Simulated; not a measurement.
input.yaml

```yaml
crystal:
  lattice:
    - [0.0, 2.0300816303, 2.0300816303]
    - [2.0300816303, 0.0, 2.0300816303]
    - [2.0300816303, 2.0300816303, 0.0]
  atoms:
    - { symbol: Mn, position: [0.0, 0.0, 0.0], spin: 3.802 }
hamiltonian:
  xc: r2scan
  pseudopotentials:
    kind: paw
    paw:
      Mn: "pseudopotentials/Mn.paw"
basis:
  ecutwfc: 500
  fft_grid_basis: typed
kpoints:
  mp_grid: { grid: [15, 15, 15], shift: [0, 0, 0] }
magnetization:
  spin_polarized: true
scf:
  occupations: { method: fermi_dirac, width: 0.05 }
  lower_state_search: "off"
output:
  stress: true
  write_density: true
  write_potential: true
  elf: true
  volumetric_format: npy
```

and its output:

```
Engine: dft, x86_64-unknown-linux-gnu
Pseudopotentials: kind: paw
Pseudopotential: Mn, paw, valence charge 15, recommended cutoff 500 eV (meta_gga) 
Functional definition: r2SCAN
  parameter k0 = 0.174
  parameter k1 = 0.065
  parameter a1 = 4.9479
  exchange = r2scan_x(k0 = k0, k1 = k1, a1 = a1)
  correlation = r2scan_c
Crystal: 1 atoms, lattice volume = 16.733 Å³
Basis set: ecut = 500 eV, 411 PW (Γ), exchange–correlation on 96×96×96 points (64 copies of the dense FFT grid, shifted against one another)
Bands: 14, of which v1, the nominal top of the filled ones, is band 8 counted from 1 (7 counted from 0)
Symmetry: 48 space group operations
Space group: Fm-3m (ITA 225), of the structure as read, at distance tolerance 2.6e-5 Å
Magnetic group: BNS 225.116 (UNI 1618), of the structure as read, at distance tolerance 2.6e-5 Å
k-points: 120 of 3375
Non-local potential: Mn, projectors of the file, l = 0: 3, l = 1: 2, l = 2: 3, l = 3: 1
PAW form: soft (Blöchl's): semilocal exchange-correlation on the pseudo side does not see the compensation charge
PAW frozen core: Mn, regenerated for the run's functional (the file was generated under x = pbe(κ = 0.804, μ = 0.2195149727645171), c = pbe(β = 0.06672455060314922))
PAW one-centre angular grid: Mn, 590 points (default); XC on 160 Gauss nodes
Initial density: superposition of atomic densities (chi_scale 0.1, normalization cell)
Starting moments: Σ|m| = 3.802 μB on 1 of 1 site
Initial wavefunctions: pseudopotential atomic-orbital guess
Functional: x = r2scan, c = r2scan; τ floored in thin density (d = 2e-4 eV/Å³)
iter 1 solved again at ethr=2.94e-4 eV; its pass at ethr=3.10e-3 eV (dr2=4.41e-2 eV) is discarded
SCF iter   1: F=-3903.665843 eV  HF=-3903.528482 eV  |F-HF|=1.37e-1  |Δ(HF+E_count)|=         —  Δρ=4.67e-2 (↑4.67e-2 ↓2.72e-2)  dr2=4.41e-2  dr2_τ=5.15e-3  dr2_m=2.04e-1  M=3.942 μB ∫|m|=3.961 μB  β_m=1.20  ethr=2.94e-4  ⟨swp⟩=1.0  Hψ=22421  notcnv=0
Mixer restart at iter 1: flushing history
spin-set hold released at iteration 1 (the charge has settled, or the pull on large starting moments outlasts its swing): the magnetisation degrees of freedom join the quasi-Newton model from the next iteration; the mixer history was flushed
SCF iter   2: F=-3903.713452 eV  HF=-3903.579567 eV  |F-HF|=1.34e-1  |Δ(HF+E_count)|=   5.11e-2  Δρ=8.60e-3 (↑3.37e-3 ↓8.60e-3)  dr2=8.72e-3  dr2_τ=6.30e-4  dr2_m=2.02e-3  M=3.918 μB ∫|m|=3.976 μB  β_m=1.20  ethr=2.94e-4  ⟨swp⟩=3.0  Hψ=8695  notcnv=0  κ⁻¹=1.0e0(r=1)
SCF iter   3: F=-3903.719562 eV  HF=-3903.660361 eV  |F-HF|=5.92e-2  |Δ(HF+E_count)|=   8.08e-2  Δρ=5.51e-3 (↑5.51e-3 ↓3.18e-3)  dr2=4.43e-3  dr2_τ=1.48e-4  dr2_m=7.96e-4  M=3.922 μB ∫|m|=3.992 μB  β_m=1.20  ethr=5.81e-5  ⟨swp⟩=2.3  Hψ=8196  notcnv=0  defer=32  κ⁻¹=1.0e-2(r=2)
SCF iter   4: F=-3903.723781 eV  HF=-3903.704882 eV  |F-HF|=1.89e-2  |Δ(HF+E_count)|=   4.45e-2  Δρ=2.34e-3 (↑2.34e-3 ↓1.46e-3)  dr2=9.95e-4  dr2_τ=3.28e-5  dr2_m=5.52e-5  M=3.937 μB ∫|m|=4.013 μB  β_m=1.20  ethr=2.95e-5  ⟨swp⟩=2.1  Hψ=7674  notcnv=0  defer=32  κ⁻¹=1.9e-3(r=3)
SCF iter   5: F=-3903.725259 eV  HF=-3903.724608 eV  |F-HF|=6.51e-4  |Δ(HF+E_count)|=   1.97e-2  Δρ=3.75e-4 (↑3.75e-4 ↓3.34e-4)  dr2=5.77e-6  dr2_τ=1.15e-6  dr2_m=1.55e-5  M=3.948 μB ∫|m|=4.024 μB  β_m=1.20  ethr=6.63e-6  ⟨swp⟩=2.0  Hψ=7660  notcnv=0  defer=36  κ⁻¹=2.0e-4(r=4)
SCF iter   6: F=-3903.725301 eV  HF=-3903.725085 eV  |F-HF|=2.15e-4  |Δ(HF+E_count)|=   4.77e-4  Δρ=2.12e-4 (↑2.12e-4 ↓1.46e-4)  dr2=4.35e-6  dr2_τ=2.41e-7  dr2_m=2.90e-6  M=3.948 μB ∫|m|=4.024 μB  β_m=1.20  ethr=3.85e-8  ⟨swp⟩=2.3  Hψ=5282  notcnv=0  defer=36  κ⁻¹=1.2e-5(r=5)
SCF iter   7: F=-3903.725315 eV  HF=-3903.725255 eV  |F-HF|=6.04e-5  |Δ(HF+E_count)|=   1.69e-4  Δρ=7.63e-5 (↑7.63e-5 ↓7.34e-5)  dr2=9.95e-7  dr2_τ=6.54e-8  dr2_m=2.94e-7  M=3.948 μB ∫|m|=4.025 μB  β_m=1.20  ethr=2.90e-8  ⟨swp⟩=2.0  Hψ=5157  notcnv=0  defer=36  κ⁻¹=1.9e-6(r=6)
SCF iter   8: F=-3903.725320 eV  HF=-3903.725310 eV  |F-HF|=9.43e-6  |Δ(HF+E_count)|=   5.53e-5  Δρ=3.41e-5 (↑2.41e-5 ↓3.41e-5)  dr2=1.19e-7  dr2_τ=6.89e-9  dr2_m=6.62e-8  M=3.948 μB ∫|m|=4.025 μB  β_m=1.20  ethr=6.63e-9  ⟨swp⟩=2.0  Hψ=5162  notcnv=0  defer=36  κ⁻¹=5.1e-7(r=7)
SCF iter   9: F=-3903.725320 eV  HF=-3903.725317 eV  |F-HF|=2.77e-6  |Δ(HF+E_count)|=   7.29e-6  Δρ=1.29e-5 (↑9.90e-6 ↓1.29e-5)  dr2=3.04e-8  dr2_τ=2.04e-9  dr2_m=3.71e-9  M=3.948 μB ∫|m|=4.025 μB  β_m=1.20  ethr=6.67e-10  ⟨swp⟩=8.7  Hψ=20823  notcnv=0  κ⁻¹=1.0e-7(r=8)
SCF iter  10: F=-3903.725320 eV  HF=-3903.725320 eV  |F-HF|=4.34e-7  |Δ(HF+E_count)|=   2.53e-6  Δρ=7.18e-6 (↑5.57e-6 ↓7.18e-6)  dr2=1.43e-8  dr2_τ=3.03e-10  dr2_m=2.56e-10  M=3.948 μB ∫|m|=4.025 μB  β_m=1.20  ethr=2.03e-10  ⟨swp⟩=8.3  Hψ=19698  notcnv=0  κ⁻¹=1.4e-7(r=8)
SCF iter  11: F=-3903.725320 eV  HF=-3903.725320 eV  |F-HF|=1.04e-7  |Δ(HF+E_count)|=   3.58e-7  Δρ=4.17e-6 (↑1.80e-6 ↓4.17e-6)  dr2=1.51e-9  dr2_τ=8.23e-11  dr2_m=7.43e-10  M=3.949 μB ∫|m|=4.025 μB  β_m=1.20  ethr=9.54e-11  ⟨swp⟩=6.9  Hψ=16149  notcnv=0  κ⁻¹=1.8e-7(r=8)
SCF iter  12: F=-3903.725320 eV  HF=-3903.725320 eV  |F-HF|=8.15e-10  |Δ(HF+E_count)|=   1.13e-7  Δρ=1.14e-6 (↑1.14e-6 ↓5.24e-7)  dr2=2.89e-10  dr2_τ=4.84e-12  dr2_m=2.92e-11  M=3.949 μB ∫|m|=4.025 μB  ethr=1.00e-11  ⟨swp⟩=7.2  Hψ=17929  notcnv=0
SCF 1 converged in 12 iterations: F = -3903.725320 eV  dr2 = 2.89e-10
this state was not tested for a lower state beside it, because the mixer in use, unlike msr1, does not test its closes by its own steps (another_mixer; see scf.mixing.algorithm and scf.lower_state_search)
SCF converged after 12 iterations
Magnetization: 3.9485 μB (9.4743 up, 5.5257 down)
Absolute magnetization: 4.0254 μB (∫|ρ↑−ρ↓|, with the PAW one-centre terms)
Spin contamination: 0.1105 ħ² per cell (⟨S²⟩ above its minimum at these occupations)
Per-site moments (μB) at R_I (Å): [(3.9318544755454883, 1.184274701896582)]
Free energy (F): -3903.725320 eV
Harris-Foulkes:  -3903.725320 eV  (|F-HF|=8.15e-10)
Internal energy: -3903.718039 eV  (E = F + TS)
E sigma→0 (E₀):  -3903.721680 eV
Entropy (-TS):   -0.007281 eV (-7.281 meV/atom)
Fermi energy:    12.542825 eV
--- Per-component energies (eV) ---
  E_band       = -289.312511
  E_kinetic    = 299.220937
  E_local      = -2033.642653  (includes V_loc(G=0)·N_el)
  E_nonlocal   = 251.291099
  E_hartree    = 831.703726
  E_xc         = -107.086956
  E_vxc        = -157.678673  (∫ρ·V_xc dr)
  E_paw        = -1315.612021  (= ΣΔE_a)
  E_vpaw       = -322.803248  (= ΣTr[D̂ρ^β])
  E_aug_tail   = -0.000005  (compensation charges beyond the density's cutoff)
  E_vtau       = 10.893530  (kinetic-family band-sum trace: ∫τ·v_τ [+ j·A + Jᵃ·Aᵃ] dr)
  E_ewald      = -1829.309124
  E_core_change = -0.283043  (= ΣΔE_core)
  E_smearing   = -0.007281  (= −TS)
  E_closure    = 0.000000  (closes the sum)
  Σ components = -3903.725320   (vs F -3903.725320, Δ=0.00e0)
--- Stress (GPa, compression-positive) ---
       -5.054157       0.000000       0.000000
        0.000000      -5.054157       0.000000
        0.000000      -0.000000      -5.054157
  P = ⅓ Tr σ = -5.0542 GPa (-50.542 kbar)
--- Band table (eV; the first three rows and the last of 240) ---
  k-point 0 ↑: bands = ["-71.9631", "-39.3492", "-39.3492", "-39.3492", "4.7116", "9.6409", "9.6409", "9.6409", "10.4108", "10.4108", "30.3405", "33.1845", "33.1845", "33.1845"]
  k-point 1 ↑: bands = ["-71.9621", "-39.3563", "-39.3503", "-39.3503", "4.8487", "9.6067", "9.6720", "9.6720", "10.3987", "10.3987", "29.8882", "31.8041", "32.8929", "32.8929"]
  k-point 2 ↑: bands = ["-71.9594", "-39.3762", "-39.3532", "-39.3532", "5.2501", "9.5207", "9.7448", "9.7448", "10.3826", "10.3826", "27.7849", "31.1529", "32.3532", "32.3532"]
  k-point 119 ↓: bands = ["-66.4502", "-34.0080", "-33.9984", "-33.9412", "11.7432", "12.6096", "12.8159", "15.4248", "16.5478", "19.9202", "20.1243", "22.3429", "23.1563", "36.0790"]
```

Launched by

```sh
dft run input.yaml --threads 1 --pin off --max-ram 3584MiB --backend cpu --events-out ev --progress --plain --runs-dir out
```

On 1 thread of Intel(R) Xeon(R) Platinum 8259CL CPU @ 2.50GHz (Skylake/Cascade Lake) (shared host) this took about 26 s of wall time and 26 s of CPU time.
